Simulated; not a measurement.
Theory: DFT PBE, scalar-relativistic, plane waves, PAW. All cells share a 420 eV cutoff and Γ-centred k meshes spaced about 0.3 Å⁻¹ or finer (0.25 for metals, 2π included). No spin polarisation.

Relaxed structures of GeBi5O, with energies over the first row. Coordination counts Bi or Ge atoms around O (for each partner element, those within 1.25 times its shortest distance or 1.15 times the sum of covalent radii, where it is the nearest in units of that sum or under 1.3).

```
#    form                               sites  V (Å³/atom)  coordination  ΔE (meV/atom)
1  P4/nmm  Ge 2c; Bi 2c, 2c, 2c, 2c, 2c; O 2a         27.9           O 4              0
2  P4/nmm  Ge 2c; Bi 2c, 2c, 2c, 2c, 2c; O 2a         27.0           O 4             43
```

A further structure, relaxed alike:

```
Ge Bi O
1.0
     3.42941    0.00000    0.00000
    -1.71471    2.96996    0.00000
     0.00000    0.00000   19.02288
Ge Bi O
1 5 1
Direct
  0.00000 0.00000 0.08494
  0.66667 0.33333 0.88012
  0.33333 0.66667 0.72952
  0.00000 0.00000 0.56651
  0.33333 0.66667 0.25338
  0.66667 0.33333 0.40659
  0.33333 0.66667 0.04394
```

Problem. Where does it fall in the ranking, and at what energy?

Solution. It is the highest, 111 meV/atom above row 1, with space group P3m1 (No. 156) and 27.7 Å³/atom. Counting Bi or Ge atoms around O, this cell has O 3 and row 1 has O 4. Ge has 3 O at 2.13 Å, 6 Ge at 3.43 Å and 3 Bi at 3.77 Å; Bi on its first site has 9 Bi at 3.43–3.48 Å and 3 O at 3.69 Å; Bi on its second site has 12 Bi at 3.43–3.68 Å; O has 3 Ge at 2.13 Å, 6 O at 3.43 Å, 3 Bi at 3.69 Å and 1 Bi at 3.98 Å; 3 more sites not described.

These runs have no spin–orbit coupling, which can matter for Bi. Cells relaxed within their symmetry can be saddle points.

Cost: 3 of the runs behind this (PBE cell relaxation; inputs of 7 to 14 atoms) took 7.7 to 22 min of wall time each, on one thread of Arm Neoverse V2. Launch command: `dft run input.yaml --threads 1 --pin off --max-ram 2560MiB --backend cpu --events-out ev --progress --plain --runs-dir out`. The hosts were shared with other jobs. The program was a development build.
